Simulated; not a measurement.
# YbZn: the cost of one run

Computed with an electronic-structure code (DFT revPBE + D4, scalar-relativistic, plane waves, PAW, unless a step's input says otherwise).

**1. The system as given**

The structure is cubic, space group Pm-3m (No. 221). Conventional cell: a = 3.629 Å, b = 3.629 Å, c = 3.629 Å, α = 90.00°, β = 90.00°, γ = 90.00°. Yb (site symmetry m-3m) is surrounded by 8 Zn at 3.14 Å. Zn (site symmetry m-3m) is surrounded by 8 Yb at 3.14 Å.

As a file:

```
Yb Zn
1.0
     3.62900    0.00000    0.00000
     0.00000    3.62900    0.00000
     0.00000    0.00000    3.62900
Yb Zn
1 1
Direct
  0.00000 0.00000 0.00000
  0.50000 0.50000 0.50000
```

At PBE, an earlier run found -1.42 GPa for this cell of 23.896 Å³/atom (8×8×8 mesh), metallic.

**2. At the given cell**

input.yaml

```yaml
crystal:
  lattice:
    - [3.6289993118, 0.0, 0.0]
    - [0.0, 3.6289993118, 0.0]
    - [0.0, 0.0, 3.6289993118]
  atoms:
    - { symbol: Yb, position: [0.0, 0.0, 0.0] }
    - { symbol: Zn, position: [0.5, 0.5, 0.5] }
basis:
  ecutwfc: 420
  ecutrho_ratio: 4
kpoints:
  mp_grid: { grid: [8, 8, 8] }
hamiltonian:
  xc: revpbe
  dispersion: d4
scf:
  occupations: { method: gaussian, width: 0.05 }
output:
  forces: true
  stress: true
  eigenvalues: true
```

The run is started by

```console
dft run input.yaml --threads 4 --pin off --max-ram 6144MiB --backend cpu --events-out ev --progress --plain --runs-dir out
```

Q: Estimate wall time and peak memory on 4 threads of Arm Neoverse N1, shared host.

About 1.8 s, with a peak of 0.36 GiB.
